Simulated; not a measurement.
Theory: DFT PBE, scalar-relativistic, plane waves, PAW. All cells share a 420 eV cutoff and Γ-centred k meshes spaced about 0.3 Å⁻¹ or finer (0.25 for metals, 2π included). No spin polarisation in the final relaxations.

Temperature and zero-point effects are left out. All come from trial cells, and lower structures may exist.

Question: Order these relaxed structures of In2Hg2IBr3 by energy, lowest first, with the energy over the lowest of them.
A.

```
In Hg I Br
1.0
     4.26528    0.00000    0.00000
    -2.13264    3.69384    0.00000
     0.00000    0.00000   20.44474
In Hg I Br
2 2 1 3
Direct
  0.00000 0.00000 0.76516
  0.66667 0.33333 0.22668
  0.33333 0.66667 0.50278
  0.33333 0.66667 0.00006
  0.00000 0.00000 0.32259
  0.66667 0.33333 0.68206
  0.66667 0.33333 0.92446
  0.00000 0.00000 0.07620
```

B.

```
In Hg I Br
1.0
     0.00000    7.62746    6.03998
     3.49172    0.00000    6.03998
     3.49172    7.62746    0.00000
In Hg I Br
2 2 1 3
Direct
  0.22759 0.22759 0.27241
  0.72759 0.72759 0.77241
  0.67471 0.29237 0.32529
  0.29237 0.67471 0.70763
  0.15498 0.15498 0.84502
  0.75173 0.33651 0.66349
  0.33651 0.75173 0.24827
  0.83452 0.83452 0.16548
```

C.

```
In Hg I Br
1.0
     5.02260    0.00000    0.00000
     0.00000    5.02260    0.00000
     0.00000    0.00000   13.73852
In Hg I Br
2 2 1 3
Cartesian
  2.5113 2.5113 9.7059
  2.5113 2.5113 4.0326
  0.0000 0.0000 12.4553
  0.0000 0.0000 1.2832
  2.5113 2.5113 0.0000
  0.0000 0.0000 3.8452
  0.0000 0.0000 9.8933
  2.5113 2.5113 6.8693
```

D.

```
In Hg I Br
1.0
     4.35709    2.51557    7.99424
    -4.35709    2.51557    7.99424
     0.00000   -5.03114    7.99424
In Hg I Br
2 2 1 3
Cartesian
  0.0000 0.0000 21.0584
  0.0000 0.0000 2.9243
  0.0000 0.0000 15.9652
  0.0000 0.0000 8.0175
  0.0000 0.0000 0.0000
  0.0000 -2.5156 3.9971
  2.1785 1.2578 3.9971
  -2.1785 1.2578 3.9971
```

Answer: D (0 meV/atom), C (25 meV/atom), B (37 meV/atom), A (62 meV/atom). Forms: D R-3m; C P4/mmm; B Fmm2; A P3m1.

Weakly bound directions are ill-defined at this level, which has no dispersion term (P4/mmm, Fmm2, P3m1), and this can change margins and order among such cells. Spin–orbit coupling, which can matter for Hg and I, is left out. Hg atoms have no neighbour within bonding distance in R-3m, P3m1, so such a cell has in effect fallen apart. With atoms moved at random, P4/mmm went lower on a coarse mesh, which no converged run confirmed. Without a clear test, and held by symmetry: R-3m, Fmm2 and P3m1.

Some candidate types were left out of the draw beforehand, so a known form may be missing.

Cost: 8 of the runs behind this (PBE cell relaxation; inputs of 8 atoms) took 18 to 96 s of wall time each (median 62 s), on one thread of Intel Xeon 6975P-C (Granite Rapids). Launch command: `dft run input.yaml --threads 1 --pin off --max-ram 2560MiB --backend cpu --events-out ev --progress --plain --runs-dir out`. The hosts were shared with other jobs. The program was a development build.
